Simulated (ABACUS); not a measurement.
# TiAs (Pm-3m) in ABACUS: reference runs

How does TiAs come out in PBE? The cell is run as given.

All numbers are computed with ABACUS 3.10.1; they aren't measurements. Logs are shortened: lines on timing, memory, paths and dates and some standing lists are left out, and cuts for length are marked.

## (1) Starting point

It takes space group Pm-3m (No. 221, cubic). The conventional cell has a = 3.195 Å, b = 3.195 Å, c = 3.195 Å, α = 90.00°, β = 90.00°, γ = 90.00°. Around Ti (site symmetry m-3m) lie 8 As at 2.77 Å. Around As (site symmetry m-3m) lie 8 Ti at 2.77 Å.

The cell was built by a generator and needn't be a form met in nature.

## (2) Single point, PBE

INPUT reads:

```
INPUT_PARAMETERS
suffix              TiAs
calculation         scf
basis_type          pw
pseudo_dir          ./
symmetry            1
dft_functional      pbe
ecutwfc             84
pseudo_rcut         7
nspin               1
nbands              18
ks_solver           dav
smearing_method     fd
smearing_sigma      0.00367493
scf_thr             1e-08
scf_nmax            100
mixing_type         broyden
mixing_beta         0.7
cal_force           1
cal_stress          1
kpar                4
```

STRU reads:

```
ATOMIC_SPECIES
Ti 47.8670 Ti.upf
As 74.9216 As.upf

LATTICE_CONSTANT
1.8897261246

LATTICE_VECTORS
3.1946100000 0.0000000000 0.0000000000
0.0000000000 3.1946100000 0.0000000000
0.0000000000 0.0000000000 3.1946100000

ATOMIC_POSITIONS
Direct

Ti
0.0
1
0.5000000000 0.5000000000 0.5000000000 1 1 1

As
0.0
1
0.0000000000 0.0000000000 0.0000000000 1 1 1
```

KPT reads:

```
K_POINTS
0
Gamma
8 8 8 0 0 0
```

Potentials or basis: PseudoDojo NC SR 0.4.1 PBE standard, plane waves.

On the command line:

```bash
> OMP_NUM_THREADS=1 mpirun -np 4 abacus > log
```

running log:

```text
ABACUS v3.10.1

               Atomic-orbital Based Ab-initio Computation at UStc

 ------------------------------------------------------------------------------------

 READING GENERAL INFORMATION
                           global_out_dir = OUT.TiAs/
                           global_in_card = INPUT
                               pseudo_dir = ./
                              orbital_dir =
                                    DSIZE = 4
                                    GSIZE = 1

 READING UNITCELL INFORMATION
                                    ntype = 2
                  lattice constant (Bohr) = 1.88973
              lattice constant (Angstrom) = 1

 READING ATOM TYPE 1
                               atom label = Ti
                      L=0, number of zeta = 1
                      L=1, number of zeta = 1
                      L=2, number of zeta = 1
             number of atom for this type = 1

 READING ATOM TYPE 2
                               atom label = As
                      L=0, number of zeta = 1
                      L=1, number of zeta = 1
                      L=2, number of zeta = 1
             number of atom for this type = 1

                        TOTAL ATOM NUMBER = 2
DIRECT COORDINATES
    atom                   x                   y                   z     mag                  vx                  vy                  vz
taud_Ti1            0.5000000000        0.5000000000        0.5000000000  0.0000        0.0000000000        0.0000000000        0.0000000000
taud_As1            0.0000000000        0.0000000000        0.0000000000  0.0000        0.0000000000        0.0000000000        0.0000000000

                          Volume (Bohr^3) = 220.014
                             Volume (A^3) = 32.6027

 Lattice vectors: (Cartesian coordinate: in unit of a_0)
             +3.19461                  +0                  +0
                   +0            +3.19461                  +0
                   +0                  +0            +3.19461
 Reciprocal vectors: (Cartesian coordinate: in unit of 2 pi/a_0)
            +0.313027                  -0                  +0
                   -0           +0.313027                  -0
                   +0                  -0           +0.313027
 The esolver type has been set to : ksdft_pw

                PAO radial cut off (Bohr) = 7

 Read in pseudopotential file is Ti.upf
                     pseudopotential type = NC
          exchange-correlation functional = PBE
                 nonlocal core correction = 1
                        valence electrons = 12
                                     lmax = 2
                           number of zeta = 4
                     number of projectors = 6
                           L of projector = 0
[... 5 lines left out ...]
                PAO radial cut off (Bohr) = 7

 Read in pseudopotential file is As.upf
                     pseudopotential type = NC
          exchange-correlation functional = PBE
                 nonlocal core correction = 1
                        valence electrons = 15
                                     lmax = 2
                           number of zeta = 3
                     number of projectors = 6
                           L of projector = 0
                           L of projector = 0
                           L of projector = 1
                           L of projector = 1
                           L of projector = 2
                           L of projector = 2
     initial pseudo atomic orbital number = 19

 SETUP THE ELECTRONS NUMBER
            electron number of element Ti = 12
      total electron number of element Ti = 12
            electron number of element As = 15
      total electron number of element As = 15
            AUTOSET number of electrons:  = 27
                           occupied bands = 14
                                   NBANDS = 18
                                   NLOCAL = 18

%%%%%%%%%%%%%%%%%%%%%%%%%%%%%%%%%%%%%%%%%%%%%%%%%%%%%%%%%%%%%%%%%%%%%%%%%%%%%%%%%%%%%%%%%%%%%%%%%%%%%%%%%%
 Warning: the number of valence electrons in pseudopotential > 4 for Ti: [Ar] 3d2 4s2
 Warning: the number of valence electrons in pseudopotential > 5 for As: [Ar] 3d10 4s2 4p3
 Pseudopotentials with additional electrons can yield (more) accurate outcomes, but may be less efficient.
 If you're confident that your chosen pseudopotential is appropriate, you can safely ignore this warning.
%%%%%%%%%%%%%%%%%%%%%%%%%%%%%%%%%%%%%%%%%%%%%%%%%%%%%%%%%%%%%%%%%%%%%%%%%%%%%%%%%%%%%%%%%%%%%%%%%%%%%%%%%%

 SETUP THE PLANE WAVE BASIS
 energy cutoff for charge/potential (unit:Ry) = 336
            fft grid for charge/potential = [ 36, 36, 36 ]
                        fft grid division = [ 1, 1, 1 ]
        big fft grid for charge/potential = [ 36, 36, 36 ]
                                     nbxx = 46656
                                     nrxx = 46656

 SETUP PLANE WAVES FOR CHARGE/POTENTIAL
                    number of plane waves = 22983
                         number of sticks = 973

 PARALLEL PW FOR CHARGE/POTENTIAL
     PROC   COLUMNS(POT)             PW
        1            973          22983
[... 47 lines left out ...]
(for reciprocal lattice: )
                             BRAVAIS TYPE = 1
                     BRAVAIS LATTICE NAME = 01. Cubic P (simple)
                                    ibrav = 1
                       right hand lattice = 1
(for k-lattice: )
                             BRAVAIS TYPE = 1
                     BRAVAIS LATTICE NAME = 01. Cubic P (simple)
                                    ibrav = 1
                       right hand lattice = 1
                        ROTATION MATRICES = 48
                               nkstot_ibz = 35
K-POINTS REDUCTION ACCORDING TO SYMMETRY
     IBZ    DIRECT_X    DIRECT_Y    DIRECT_Z  WEIGHT  ibz2bz
       1  0.00000000  0.00000000  0.00000000  0.0020       0
       2  0.12500000  0.00000000  0.00000000  0.0117       1
       3  0.25000000  0.00000000  0.00000000  0.0117       2
       4  0.37500000  0.00000000  0.00000000  0.0117       3
       5  0.50000000  0.00000000  0.00000000  0.0059       4
       6  0.12500000  0.12500000  0.00000000  0.0234       9
[... 22 lines left out ...]
      29  0.37500000  0.37500000  0.25000000  0.0469     155
      30  0.50000000  0.37500000  0.25000000  0.0469     156
[... 5 further k points ...]

                               nkstot now = 35
[... K-POINTS DIRECT COORDINATES: 35 rows ...]

           k-point number in this process = 9
       minimum distributed K point number = 8
[... stars of the k points ...]

[... K-POINTS CARTESIAN COORDINATES: 9 rows ...]

[... K-POINTS DIRECT COORDINATES: 9 rows ...]

 SETUP PLANE WAVES FOR WAVE FUNCTIONS
     energy cutoff for wavefunc (unit:Ry) = 84
              fft grid for wave functions = [ 36, 36, 36 ]
                    number of plane waves = 3407
                         number of sticks = 277

 PARALLEL PW FOR WAVE FUNCTIONS
     PROC   COLUMNS(POT)             PW
        1            277           3407
 --------------- sum -------------------
        1            277           3407

 SETUP NONLOCAL PSEUDOPOTENTIALS IN PLANE WAVE BASIS
 Ti non-local projectors:
 projector 1 L=0
 projector 2 L=0
 projector 3 L=1
 projector 4 L=1
 projector 5 L=2
 projector 6 L=2
 As non-local projectors:
 projector 1 L=0
 projector 2 L=0
 projector 3 L=1
 projector 4 L=1
 projector 5 L=2
 projector 6 L=2
      TOTAL NUMBER OF NONLOCAL PROJECTORS = 36

 Init Non-Local PseudoPotential table :
 Init Non-Local-Pseudopotential done.

                                     npwx = 2897

 Make real space PAO into reciprocal space.
       max mesh points in Pseudopotential = 701
     dq(describe PAO in reciprocal space) = 0.01
                                    max q = 1104

 number of pseudo atomic orbitals for Ti is 4
WARNING: norm of atomic wavefunction # 3 of atomic type Ti is 0.999499, renormalized
WARNING: norm of atomic wavefunction # 4 of atomic type Ti is 0.990412, renormalized

 number of pseudo atomic orbitals for As is 3
WARNING: norm of atomic wavefunction # 2 of atomic type As is 0.999979, renormalized
WARNING: norm of atomic wavefunction # 3 of atomic type As is 0.998412, renormalized

 -------------------------------------------
 SELF-CONSISTENT
 -------------------------------------------
                                 init_chg = atomic

 PW ALGORITHM --------------- ION=   1  ELEC=   1--------------------------------
 Notice: Threshold on eigenvalues was too large.
 hsover_error=0.27 > DRHO=0.0631798
 Origin diag ethr = 0.01
 New diag ethr = 0.000233999

 Density error is 0.0636558055168
                          Error Threshold = 0.000233999098317
----------------------------------------------------------
     Energy           Rydberg                 eV
----------------------------------------------------------
 E_KohnSham     -330.8983778168      -4502.1033972657
 E_Harris       -332.7064251144      -4526.7031427657
 E_Fermi        1.1231239468         15.2808852369
----------------------------------------------------------
[... 63 lines left out ...]
 Density error is 1.49659191909e-09
                          Error Threshold = 8.69520950578e-10
----------------------------------------------------------
     Energy           Rydberg                 eV
----------------------------------------------------------
 E_KohnSham     -330.9293962896      -4502.5254252385
 E_KS(sigma->0) -330.9286797917      -4502.5156767850
 E_Harris       -330.9290112017      -4502.5201858496
 E_band         -22.3717565727       -304.3833636578
 E_one_elec     -118.5240185394      -1612.6020019937
 E_Hartree      73.9689649967        1006.3993991175
 E_xc           -65.1250313250       -886.0715084485
 E_Ewald        -221.2478784261      -3010.2318170067
 E_entropy(-TS) -0.0014329957        -0.0194969070
 E_descf        0.0000000000         0.0000000000
 E_exx          0.0000000000         0.0000000000
 E_Fermi        1.0939987425         14.8846165029
----------------------------------------------------------

 charge density convergence is achieved
 final etot is -4502.5254252 eV
 EFERMI = 14.884616503 eV

 STATE ENERGY(eV) AND OCCUPATIONS    NSPIN == 1
 1/9 kpoint (Cartesian) = 0.0000 0.0000 0.0000 (2897 pws)
       1       -42.0105     0.00390625
       2       -20.5031     0.00390625
       3       -20.5031     0.00390625
       4       -20.4949     0.00390625
       5       -20.4949     0.00390625
       6       -20.4949     0.00390625
[... 98 lines left out ...]
       5       -20.4969      0.0468750
       6       -20.4956      0.0468750
[... 10 lines left out ...]
      17        17.2022    3.47335e-22
      18        17.9123    2.35943e-28

[... levels at 3 further k points ...]

------------------------------------------------------------------------------------------
 TOTAL-FORCE (eV/Angstrom)
------------------------------------------------------------------------------------------
                       Ti1         0.0000000000         0.0000000000         0.0000000000
                       As1         0.0000000000         0.0000000000         0.0000000000
------------------------------------------------------------------------------------------

----------------------------------------------------------------
 TOTAL-STRESS (KBAR)
----------------------------------------------------------------
        -0.6593323179         0.0000000000         0.0000000000
        -0.0000000000        -0.6593323179        -0.0000000000
         0.0000000000         0.0000000000        -0.6593323179
----------------------------------------------------------------
 TOTAL-PRESSURE: -0.659332 KBAR

 --------------------------------------------
 !FINAL_ETOT_IS -4502.5254252385193467 eV
 --------------------------------------------
```

Wall time 5 s (4 MPI ranks of Intel Xeon 6975P-C (Granite Rapids), shared host); peak memory 0.32 GiB.

Results:

- Free energy: -4502.5254 eV
- Pressure: -0.1 GPa
- Band gap on the k mesh: none (metal or under the smearing width)
